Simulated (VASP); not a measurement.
# PbO, energy to pull the layers apart: which settings are enough?

PbO, P4/nmm (no. 129), 4 atoms in the cell. Rev-vdW-DF2; PAW potentials Pb_d, O (PBE set). VASP 6.6.1.

Wanted: separation energy at the given spacing within 0.2 meV/Å²; stress along the normal within 0.05 GPa.

The series start from Width added to each gap for the separated layers (Å): 8; ENCUT (eV): 520; k spacing (1/Å): 0.4; PREC: Accurate; LASPH: yes; EDIFF (eV): 1e-7; ALGO: Normal. Each series keeps the choices made before it, and each single choice may use up half of a tolerance. Times cover all steps of a run.

## Width added to each gap for the separated layers (Å)

| Width added to each gap for the separated layers (Å) | Separation energy at the given spacing (meV/Å²) | Stress along the normal (GPa) |
|---|---|---|
| 3 | 13.77 | 0.588 |
| 5 | 16.12 | 0.588 |
| 8 | 16.63 | 0.588 |
| 12 | 16.70 | 0.588 |
| 16 (reference) | 16.70 | 0.588 |

Chosen: 8, the loosest value from which every tighter one stays within half of the tolerance.

## ENCUT (eV)

| ENCUT (eV) | Separation energy at the given spacing (meV/Å²) | Stress along the normal (GPa) |
|---|---|---|
| 300 | 16.43 | -19.242 |
| 350 | 16.79 | -7.690 |
| 400 | 16.75 | -2.113 |
| 450 | 16.65 | -0.006 |
| 520 | 16.63 | 0.588 |
| 600 | 16.63 | 0.573 |
| 700 | 16.63 | 0.548 |
| 800 | 16.63 | 0.627 |
| 900 | 16.63 | 0.687 |
| 1000 | 16.63 | 0.687 |
| 1200 (reference) | 16.63 | 0.682 |

Chosen: 900.

## k spacing (1/Å)

| k spacing (1/Å) | Separation energy at the given spacing (meV/Å²) | Stress along the normal (GPa) | Time (s) |
|---|---|---|---|
| 0.8 | 24.30 | -0.001 | 521 |
| 0.55 | 18.02 | 0.543 | 493 |
| 0.4 | 16.63 | 0.687 | 497 |
| 0.3 | 16.89 | 0.674 | 543 |
| 0.22 (reference) | 16.90 | 0.663 | 554 |

Chosen: 0.3.

A joint check of all choices isn't shown.

## The input

INCAR:
```
SYSTEM = PbO
  PREC = Accurate
  ENCUT = 900
  EDIFF = 1E-7
  ISMEAR = 0
  SIGMA = 0.02
  LREAL = .FALSE.
  LASPH = .TRUE.
  GGA_COMPAT = .FALSE.
  ALGO = Normal
  NELM = 150
  ISIF = 2
  LWAVE = .FALSE.
  LCHARG = .FALSE.
  GGA = MK
  PARAM1 = 0.1234568
  PARAM2 = 0.7114
  ZAB_VDW = -1.8867
  LUSE_VDW = .TRUE.
  AGGAC = 0.0
  KPAR = 4
```

KPOINTS.step1:
```
Automatic mesh
0
Gamma
  6 6 5
  0 0 0
```

KPOINTS.step2:
```
Automatic mesh
0
Gamma
  6 6 2
  0 0 0
```

POSCAR.step1:
```
PbO
1.0
    3.9900000000      0.0000000000      0.0000000000
    0.0000000000      3.9900000000      0.0000000000
    0.0000000000      0.0000000000      5.0100000000
Pb O
2 2
Direct
    0.5000000000      0.0000000000      0.7600000000
    0.0000000000      0.5000000000      0.2400000000
    0.5000000000      0.5000000000      0.0000000000
    0.0000000000      0.0000000000      0.0000000000
```

POSCAR.step2:
```
PbO
1.0
    3.9900000000      0.0000000000      0.0000000000
    0.0000000000      3.9900000000      0.0000000000
    0.0000000000      0.0000000000     13.0100000000
Pb O
2 2
Direct
    0.5000000000      0.0000000000      0.9075787860
    0.0000000000      0.5000000000      0.0924212140
    0.5000000000      0.5000000000      0.0000000000
    0.0000000000      0.0000000000      0.0000000000
```

Commands (each step's output is kept before the next begins):
```
cat potpaw_PBE.64/Pb_d/POTCAR potpaw_PBE.64/O/POTCAR > POTCAR
cp KPOINTS.step1 KPOINTS
cp POSCAR.step1 POSCAR
mpirun -np 4 vasp_std > vasp.out
rm WAVECAR CHG
cp KPOINTS.step2 KPOINTS
cp POSCAR.step2 POSCAR
mpirun -np 4 vasp_std > vasp.out
```

The chosen input took VASP 6.6.1 543 s on 4 cores (Intel Xeon 6975P-C (Granite Rapids)), a shared host.

## An input that fails: ENCUT 150

It runs to its end, but against the unchanged starting input it is off by 8.35 meV/Å² in the separation energy at the given spacing, 385.244 GPa in the stress along the normal.

Changes against the starting input:
```
(all steps)
- ENCUT = 520
+ ENCUT = 150
```
